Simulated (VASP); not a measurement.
A run of VASP 6.6.1:

File POSCAR:

```
InAs                                    
1.0
    4.3459368256      0.0000000000      0.0000000000
    0.0000000000      6.1460828000      0.0000000000
    0.0000000000      0.0000000000      4.2103611007
  In              As            
     2     2
Direct
     0.0000000000000000    0.9974232985648983    0.0000000000000000
     0.5000000000000000    0.4974232985648984    0.5000000000000000
     0.0000000000000000    0.2525767014351016    0.5000000000000000
     0.5000000000000000    0.7525767014351017    0.0000000000000000
```

Contents of INCAR.step1:

```
PREC     = Accurate       # precision mode
ENCUT    = 520            # plane-wave cutoff, eV
EDIFF    = 1E-7           # SCF threshold, eV
ISMEAR   = 0              # smearing method
SIGMA    = 0.02           # smearing width, eV
LREAL    = F              # projectors in reciprocal space
LASPH    = T              # aspherical terms in the spheres
NELM     = 80             # most SCF steps
ALGO     = Fast           # electronic algorithm
ISIF     = 2              # what is computed and relaxed
LWAVE    = F              # write WAVECAR
LCHARG   = T              # write CHGCAR
```

KPOINTS.step1

```
Automatic mesh
0
Gamma
  7 5 7
```

Contents of INCAR.step2:

```
PREC     = Accurate       # precision mode
ENCUT    = 520            # plane-wave cutoff, eV
EDIFF    = 1E-7           # SCF threshold, eV
ISMEAR   = 0              # smearing method
SIGMA    = 0.05           # smearing width, eV
LREAL    = F              # projectors in reciprocal space
LASPH    = T              # aspherical terms in the spheres
NELM     = 80             # most SCF steps
ALGO     = Fast           # electronic algorithm
ISIF     = 2              # what is computed and relaxed
LWAVE    = F              # write WAVECAR
LCHARG   = F              # write CHGCAR
ICHARG   = 11             # starting density
```

File KPOINTS.step2:

```
path GXSYGZURTZ,YT,UX,SR
20
line-mode
reciprocal
 0.0000000000  0.0000000000  0.0000000000  G
 0.0000000000  0.0000000000  0.5000000000  X

 0.0000000000  0.0000000000  0.5000000000  X
 0.5000000000  0.0000000000  0.5000000000  S

 0.5000000000  0.0000000000  0.5000000000  S
 0.5000000000  0.0000000000  0.0000000000  Y

 0.5000000000  0.0000000000  0.0000000000  Y
 0.0000000000  0.0000000000  0.0000000000  G

 0.0000000000  0.0000000000  0.0000000000  G
 0.0000000000  0.5000000000  0.0000000000  Z

 0.0000000000  0.5000000000  0.0000000000  Z
 0.0000000000  0.5000000000  0.5000000000  U

 0.0000000000  0.5000000000  0.5000000000  U
 0.5000000000  0.5000000000  0.5000000000  R

 0.5000000000  0.5000000000  0.5000000000  R
 0.5000000000  0.5000000000  0.0000000000  T

 0.5000000000  0.5000000000  0.0000000000  T
 0.0000000000  0.5000000000  0.0000000000  Z

 0.5000000000  0.0000000000  0.0000000000  Y
 0.5000000000  0.5000000000  0.0000000000  T

 0.0000000000  0.5000000000  0.5000000000  U
 0.0000000000  0.0000000000  0.5000000000  X

 0.5000000000  0.0000000000  0.5000000000  S
 0.5000000000  0.5000000000  0.5000000000  R
```

Potentials or basis: VASP PAW LDA potentials, release 64 (In_d, As).

Command:

```bash
$ cat potpaw_LDA.64/In_d/POTCAR potpaw_LDA.64/As/POTCAR > POTCAR
$ cp INCAR.step1 INCAR
$ cp KPOINTS.step1 KPOINTS
$ mpirun -np 1 vasp_std > vasp.out
$ cp INCAR.step2 INCAR
$ cp KPOINTS.step2 KPOINTS
$ mpirun -np 1 vasp_std > vasp.out
```

Hardware: 1 thread of Intel(R) Xeon(R) 6975P-C (Granite Rapids), with other jobs on the host.

How long does it take, and how much memory?

Wall time 4 min on 1 thread of Intel(R) Xeon(R) 6975P-C (Granite Rapids), with other jobs on the host, peak memory 0.59 GiB. Counts: scf iterations 12, k points 240.
